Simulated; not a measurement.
**YC2 (CaC2 type): exact exchange against the cheap answer**

The task here is to estimate one member of a computed series from the others.

Program: an electronic-structure code. Level of theory: DFT at several levels, plane waves, PAW. These are calculated values, not measurements.

1 further run of the same task is left out (set aside as unsound or not needed). Runs told in other sessions of the task aren't counted.

## The system as given

The structure is tetragonal, space group I4/mmm (No. 139). Conventional cell: a = 3.677 Å, b = 3.677 Å, c = 6.189 Å, α = 90.00°, β = 90.00°, γ = 90.00°. Y (site symmetry 4/mmm) has 10 C at 2.44 to 2.68 Å in its first shell of neighbours. C (site symmetry 4mm) has 1 C at 1.30 Å in its first shell of neighbours.

As a file:

```
Y C
1.0
    -1.83840    1.83840    3.09462
     1.83840   -1.83840    3.09462
     1.83840    1.83840   -3.09462
Y C
1 2
Direct
  0.00000 0.00000 0.00000
  0.39492 0.39492 0.00000
  0.60508 0.60508 0.00000
```

An earlier run at PBE left this cell at 13.945 Å³/atom and 0.13 GPa (8×8×8 mesh), metallic.

The cell stays fixed from here on.

Levels to run, all on a 8×8×8 mesh: PBE; PBE0 form (fraction 0.3); HSE06 form (screening 0.4 Å⁻¹); HSE06; PBE0 form (fraction 0.2). Hardware: 4 threads of Arm Neoverse V1, shared host.

The first run:

Contents of input.yaml:

```yaml
crystal:
  lattice:
    - [-1.8383974804, 1.8383974804, 3.094618934]
    - [1.8383974804, -1.8383974804, 3.094618934]
    - [1.8383974804, 1.8383974804, -3.094618934]
  atoms:
    - { symbol: "Y", position: [0.0, 0.0, 0.0] }
    - { symbol: C, position: [0.3949246873, 0.3949246873, 0.0] }
    - { symbol: C, position: [0.6050753127, 0.6050753127, 0.0] }
basis:
  ecutwfc: 420
  ecutrho_ratio: 4
kpoints:
  mp_grid: { grid: [8, 8, 8] }
hamiltonian:
  xc: pbe
scf:
  occupations: { method: gaussian, width: 0.05 }
output:
  forces: true
  stress: true
  eigenvalues: true
  populations: true
  write_density: true
  write_potential: true
  elf: true
  volumetric_format: npy
```

Run with:

```sh
$ dft run input.yaml --threads 4 --pin off --max-ram 8192MiB --backend cpu --events-out ev --progress --plain --runs-dir out
```

Steps of the session up to this table: PBE; PBE0 form (fraction 0.3); HSE06 form (screening 0.4 Å⁻¹); HSE06; PBE0 form (fraction 0.2).

One of the session's tables, all rows but one given; the rest of the session is left out.

It belongs to the step «The sweep». 

```
                         level  pressure (GPa)
                           PBE             0.1
      PBE0 form (fraction 0.3)            -2.8
HSE06 form (screening 0.4 Å⁻¹)            -1.8
                         HSE06               ?
      PBE0 form (fraction 0.2)            -1.8
```

**Question.** Estimate the row for HSE06.

**Answer.** pressure (GPa): -2.3. In the column «pressure (GPa)» it lies between PBE0 form (fraction 0.3) (-2.8) and HSE06 form (screening 0.4 Å⁻¹) (-1.8).

Every hybrid shown leaves the cell metallic on this mesh. «metal» means no gap on the mesh; bands that overlap can still move apart without opening one. Gaps are over this coarse mesh alone, and total energies of different levels can't be compared. The program warned that the SCF threshold is loose for the stress of this hybrid run. For a metal under a hybrid functional this mesh is coarse.

Caveats from the session: Warnings in the runs' records: filled band counts differ across k points, stress scf threshold loose, stress exchange threshold loose.

Cost: 6 timed runs behind this (inputs of 3 atoms) needed 1.5 to 44 s of wall time each (median 37 s), on 4 threads of Arm Neoverse V1. Among them: PBE single point, 1.5 s; PBE fixed-volume relaxation, 4.3 s; HSE06 single point, 36 s. This isn't a like-for-like benchmark. The machines were shared, and the program was a development build.
